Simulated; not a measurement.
## B2S2O, before and after

The guess for B2S2O was made by a generator: random cell by space group and Wyckoff sites (P4mm, No. 99). Its size is a rough estimate.

POSCAR.start

```
B S O
1.0
     4.19668    0.00000    0.00000
     0.00000    4.19668    0.00000
     0.00000    0.00000    3.89647
B S O
2 2 1
Direct
  0.50000 0.50000 0.39200
  0.50000 0.50000 0.73496
  0.00000 0.00000 0.39676
  0.00000 0.00000 0.81648
  0.50000 0.50000 0.05578
```

These are results of DFT PBE, scalar-relativistic, plane waves, PAW, not measurements. Cutoff 420 eV, Gaussian smearing, Γ-centred meshes. Cell and atoms relax first on a coarse mesh and then on a finer one. In between, the cell is made exact in the group found at 0.06 Å. In metals the finer mesh still leaves noise of several meV/atom or more. The steps can't lower the symmetry of their start. No spin polarisation in the relaxation; trial moments died out in a coarse test.

POSCAR.end

```
B S O
1.0
     3.54688    0.00000    0.00000
     0.00000    3.54688    0.00000
     0.00000    0.00000    4.76226
B S O
2 2 1
Direct
  0.50000 0.50000 0.28371
  0.50000 0.50000 0.71629
  0.00000 0.00000 0.28919
  0.00000 0.00000 0.71081
  0.50000 0.50000 0.00000
```

The symmetry goes from P4mm (No. 99) to P4/mmm (No. 123). The volume per atom shrinks by 12.7 %, from 13.7 to 12.0 Å³. The shortest distance goes from 1.25 Å (B–O) to 1.35 Å (B–O). The energy falls by about 0.85 eV/atom (the start's value is from the coarse mesh).

| Property | Result |
| --- | --- |
| Volume per atom | 12.0 Å³ |
| Density | 2.8 g/cm³ |
| Formation energy | +0.02 eV/atom |
| Gap on the 10×10×8 mesh of the 5-atom cell | 0 eV (a metal) |

Formation energies are uncorrected and refer to the elements' standard structures at the same level (O₂ as a molecule). The formation energy is too near zero to say whether this cell lies below the elements.

The last run used Gaussian smearing of 0.10 eV. For metals, differences of a few meV/atom aren't resolved. No dispersion correction is applied, so the spacing and binding between layers, chains or molecules are poorly described. The reference form of S is held partly by dispersion forces, which this level lacks. Symmetry constrained the relaxation, so the result can be a saddle point. In all, the 4 runs took 3.2 min on 1 thread of Arm Neoverse N1 (shared host). Another cell of B2S2O relaxed alike, in Cmmm, lies 0.37 eV/atom lower, so this cell isn't the stable form at this level.
